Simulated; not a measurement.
Theory: DFT PBE, scalar-relativistic, plane waves, PAW. All cells share a 420 eV cutoff and Γ-centred k meshes spaced at most about 0.3 Å⁻¹ (about 0.25 or finer for metals, 2π included). No spin polarisation.

All energies are static (0 K, no zero-point motion).

Task: Which of these relaxed structures of Si2Sn3 is the lowest in energy?
A.

```
Si Sn
1.0
     2.18175    1.25963   17.95369
    -2.18175    1.25963   17.95369
     0.00000   -2.51927   17.95369
Si Sn
4 6
Direct
  0.78356 0.78356 0.78356
  0.82755 0.82755 0.82755
  0.21644 0.21644 0.21644
  0.17245 0.17245 0.17245
  0.02635 0.02635 0.02635
  0.97365 0.97365 0.97365
  0.61860 0.61860 0.61860
  0.56539 0.56539 0.56539
  0.38140 0.38140 0.38140
  0.43461 0.43461 0.43461
```

B.

```
Si Sn
1.0
     7.77424    0.00000    0.00000
     0.00000    7.77424    0.00000
     0.00000    0.00000    3.83620
Si Sn
4 6
Direct
  0.38539 0.88539 0.00000
  0.61461 0.11461 0.00000
  0.11461 0.38539 0.00000
  0.88539 0.61461 0.00000
  0.17269 0.67269 0.50000
  0.82731 0.32731 0.50000
  0.32731 0.17269 0.50000
  0.67269 0.82731 0.50000
  0.00000 0.00000 0.00000
  0.50000 0.50000 0.00000
```

Result: A. The other, B, lies 167 meV/atom higher. Forms: A R-3m; B P4/mbm. Counting Si atoms around Sn (those within 1.25 times the shortest such distance or 1.15 times the sum of covalent radii, 1.27 where that leaves under three; the shortest distance is added where it exceeds 1.18 times the sum of covalent radii; a slash parts the counts of unlike sites): A has Sn 3/3 from 4.5 Å/3 from 5.5 Å; B has Sn 4 from 3.1 Å/6 from 3.0 Å. Both come from invented guesses. Even the lowest of the cells shown lies +0.16 eV/atom against the elements.

Cells relaxed within their symmetry can be saddle points. Some candidate types were left out of the draw beforehand, so a known form may be missing.
